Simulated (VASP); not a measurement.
GaF: band structure with PBE0

Crystal: GaF.

```xyz
2
Lattice="0.0000 2.5770 2.5770 2.5770 0.0000 2.5770 2.5770 2.5770 0.0000" Properties=species:S:1:pos:R:3 pbc="T T T"
Ga    1.2885    1.2885    1.2885
F     0.0000    0.0000    0.0000
```

The cell was built by a generator and needn't be a form met in nature.

```
Program                            : VASP 6.6.1
Task                               : band structure
Functional                         : PBE0
Potentials or basis                : VASP PAW PBE potentials, release 64 (Ga_d, F)
Cutoff                             : 520 eV
k mesh                             : 5 × 5 × 5
Occupations                        : fermi-dirac, width 0.05 eV
Spin                               : no spin polarisation
Grid for exact exchange (PRECFOCK) : Fast
Exchange at q = 0                  : truncated
Further INCAR settings             : ALGO = Normal; EDIFF = 1e-06; NBANDS = 17
```

- Pressure: 14.4 GPa
- Band gap along the path: 1.90 eV, direct

Levels at the corners of the path, in eV from the valence-band top:
| point | band 8 | band 9 | band 10 | band 11 | band 12 | band 13 |
| --- | --- | --- | --- | --- | --- | --- |
| Γ | -6.87 | -6.87 | -6.06 | 8.47 | 8.47 | 8.47 |
| X | -7.53 | -7.53 | 0.00 | 1.90 | 7.97 | 7.97 |
| X | -7.53 | -7.53 | 0.00 | 1.90 | 7.97 | 7.97 |
| W | -7.80 | -7.65 | -0.05 | 3.37 | 5.52 | 6.43 |
| W | -7.80 | -7.65 | -0.05 | 3.37 | 5.52 | 6.43 |
| K | -7.89 | -7.39 | -0.24 | 2.98 | 5.46 | 8.10 |
| K | -7.89 | -7.39 | -0.24 | 2.98 | 5.46 | 8.10 |
| Γ | -6.87 | -6.87 | -6.06 | 8.47 | 8.47 | 8.47 |
| Γ | -6.87 | -6.87 | -6.06 | 8.47 | 8.47 | 8.47 |
| L | -7.11 | -7.11 | -1.83 | 2.83 | 8.29 | 8.29 |
| L | -7.11 | -7.11 | -1.83 | 2.83 | 8.29 | 8.29 |
| U | -7.89 | -7.39 | -0.24 | 2.98 | 5.46 | 8.10 |
| U | -7.89 | -7.39 | -0.24 | 2.98 | 5.46 | 8.10 |
| W | -7.80 | -7.65 | -0.05 | 3.37 | 5.52 | 6.43 |
| W | -7.80 | -7.65 | -0.05 | 3.37 | 5.52 | 6.43 |
| L | -7.11 | -7.11 | -1.83 | 2.83 | 8.29 | 8.29 |
| L | -7.11 | -7.11 | -1.83 | 2.83 | 8.29 | 8.29 |
| K | -7.89 | -7.39 | -0.24 | 2.98 | 5.46 | 8.10 |
| U | -7.89 | -7.39 | -0.24 | 2.98 | 5.46 | 8.10 |
| X | -7.53 | -7.53 | 0.00 | 1.90 | 7.97 | 7.97 |

Wall time 26 min on 1 thread of Intel(R) Xeon(R) 6975P-C (Granite Rapids), on a shared host, peak memory 0.21 GiB.

Caveat: the k mesh is coarse (spacing up to 0.42 Å⁻¹), so the values aren't converged, least of all with exact exchange; the PAW data sets were made with another functional, which shifts forces and pressure a little.
